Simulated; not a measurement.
Method: DFT PBE, scalar-relativistic, plane waves, PAW. All cells share a 420 eV cutoff and Γ-centred k meshes spaced at most about 0.3 Å⁻¹ (about 0.25 or finer for metals, 2π included). No spin polarisation.

These are static total energies at zero pressure.

Two relaxed structures of Ga3Te2O:

A.

```xyz
6
Lattice="3.2644 1.8847 3.5315 -3.2644 1.8847 3.5315 0.0000 -3.7694 3.5315" Properties=species:S:1:pos:R:3 pbc="T T T"
Ga   -1.6322    0.9424    1.7658
Ga    1.6322    0.9424    1.7658
Ga    0.0000   -1.8847    1.7658
Te    0.0000    0.0000    6.7631
Te    0.0000    0.0000    3.8315
O     0.0000    0.0000    0.0000
```

B.

```xyz
6
Lattice="3.2307 0.0000 0.0000 0.0000 3.2307 0.0000 0.0000 0.0000 11.2008" Properties=species:S:1:pos:R:3 pbc="T T T"
Ga    0.0000    0.0000    7.4607
Ga    0.0000    0.0000    3.7400
Ga    1.6154    1.6154    5.6004
Te    1.6154    1.6154    9.6379
Te    1.6154    1.6154    1.5629
O     0.0000    0.0000    0.0000
```

Task: Which form is favoured at zero pressure, and by what margin per atom?

Result: A is lower, by 256 meV/atom. A has space group R-3m (No. 166), 21.7 Å³/atom and no gap on its mesh; B has space group P4/mmm (No. 123), 19.5 Å³/atom and no gap. The shortest distance is 2.58 Å (Ga–O) in A and 2.77 Å (Te–O) in B. A holds Te–Te pairs (shortest 2.93 Å); in B the shortest Te–Te distance is 3.13 Å, near bonding range too. The lower one is the more open, so pressure narrows the difference. In A, around Ga lie 2 O at 2.58 Å and 2 Te at 2.80 Å; Te has 3 Ga at 2.80 Å and 1 Te at 2.93 Å; O is surrounded by 6 Ga at 2.58 Å. In B, Ga on a site of symmetry 4mm is surrounded by 4 Ga at 2.95 Å, 4 Te at 3.16 Å, 4 Ga at 3.23 Å, 1 Ga at 3.72 Å and 1 O at 3.74 Å; Te has 4 O at 2.77 Å, 5 Te at 3.13–3.23 Å and 4 Ga at 3.16 Å; O is surrounded by 8 Te at 2.77 Å, 4 O at 3.23 Å and 2 Ga at 3.74 Å; 1 more site not described. Both come from invented guesses.

These runs have no spin–orbit coupling, which can matter for Te. In R-3m, P4/mmm an odd number of electrons in the primitive cell allows no gap without spin; a larger cell or a magnetic state could open one. Cells relaxed within their symmetry can be saddle points.
